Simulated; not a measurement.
# Sn4P3: the cost of one run

Computed with an electronic-structure code, driven from Python. Level of theory: DFT PBEsol, plane waves, PAW.

## Step 1: The system

It takes space group R-3m (No. 166, trigonal). Conventional cell: a = 3.984 Å, b = 3.984 Å, c = 35.679 Å, α = 90.00°, β = 90.00°, γ = 120.00°. Sn (site symmetry 3m) has 6 P at 2.77 to 2.97 Å as nearest neighbours. Sn (site symmetry 3m) has 3 P at 2.66 Å as nearest neighbours. Around P (site symmetry -3m) lie 6 Sn at 2.77 Å. Around P (site symmetry 3m) lie 6 Sn at 2.66 to 2.97 Å.

The script holds or builds the structure itself.

## Step 2: The script

Contents of run_eos.py:

```python
# -*- coding: utf-8 -*-
"""Energy against volume for Sn4P3, with a fit."""

import dft as az
import numpy as np
from scipy.optimize import curve_fit

vectors0 = np.array([
    [1.991856, 1.149999, 11.89294],
    [-1.991856, 1.149999, 11.89294],
    [0.0, -2.299998, 11.89294],
])
sites = [
    ("Sn", [0.710134, 0.710134, 0.710134]),
    ("Sn", [0.289866, 0.289866, 0.289866]),
    ("Sn", [0.866606, 0.866606, 0.866606]),
    ("Sn", [0.133394, 0.133394, 0.133394]),
    ("P", [0.0, 0.0, 0.0]),
    ("P", [0.570742, 0.570742, 0.570742]),
    ("P", [0.429258, 0.429258, 0.429258]),
]


def on_lattice(cell):
    crystal = az.Crystal(lattice=az.Lattice.of(cell))
    for symbol, position in sites:
        crystal = crystal.atom(symbol, position)
    return crystal

def vinet(v, e0, v0, b0, b1):
    eta = (v / v0) ** (1 / 3)
    return e0 + 2 * b0 * v0 / (b1 - 1) ** 2 * (2 - (5 + 3 * b1 * (eta - 1) - 3 * eta) * np.exp(-1.5 * (b1 - 1) * (eta - 1)))

# scale the volume, keep shape and fractions
volumes, energies, pressures = [], [], []
for scale in np.linspace(0.88, 1.12, 7):
    cell = vectors0 * scale ** (1 / 3)
    calc = on_lattice(cell).calculation()
    calc = calc.functional(az.Functional.PBESOL).basis(19 * az.Ha)
    calc = calc.occupations("cold", width=0.05)
    calc = calc.kpoints(8, 8, 8)
    calc = calc.stress()
    data = calc.run(threads=1).report
    volumes.append(abs(np.linalg.det(cell)) / len(sites))
    energies.append(data["free_energy_ev"] / len(sites))
    pressures.append(np.trace(data["stress_gpa"]) / 3)
    print(f"V = {volumes[-1]:8.4f} A^3/atom  F = {energies[-1]:.5f} eV/atom  P = {pressures[-1]:8.3f} GPa")

guess = (min(energies), volumes[int(np.argmin(energies))], 0.5, 4.5)
(e0, v0, b0, b1), _ = curve_fit(vinet, np.array(volumes), np.array(energies), p0=guess, maxfev=20000)
print(f"Vinet fit: V0 = {v0:.4f} A^3/atom, B0 = {160.21766 * b0:.1f} GPa, B1 = {b1:.2f}")
print("largest residual", round(1000 * float(np.abs(vinet(np.array(volumes), e0, v0, b0, b1) - energies).max()), 3), "meV/atom")
```

## Step 3: What the engine is handed

The engine receives this input (first run):

```yaml
crystal:
  lattice:
    - [1.90876367816193, 1.102025608840469, 11.396813774971253]
    - [-1.90876367816193, 1.102025608840469, 11.396813774971253]
    - [0.0, -2.204051217680938, 11.396813774971253]
  atoms:
    - { symbol: Sn, position: [0.710134, 0.710134, 0.710134] }
    - { symbol: Sn, position: [0.289866, 0.289866, 0.289866] }
    - { symbol: Sn, position: [0.866606, 0.866606, 0.866606] }
    - { symbol: Sn, position: [0.133394, 0.133394, 0.133394] }
    - { symbol: P, position: [0.0, 0.0, 0.0] }
    - { symbol: P, position: [0.570742, 0.570742, 0.570742] }
    - { symbol: P, position: [0.429258, 0.429258, 0.429258] }
basis:
  ecutwfc: 517.016338673772
kpoints:
  mp_grid:
    grid: [8, 8, 8]
hamiltonian:
  xc: pbesol
scf:
  occupations:
    method: cold
    width: 0.05
output:
  stress: true
```

## Step 4: Launch

The run is started by

```sh
> python run_eos.py
```

What time and memory should one allow on 1 thread of Arm Neoverse V1, shared host?

About 4.3 min, with a peak of 0.86 GiB.
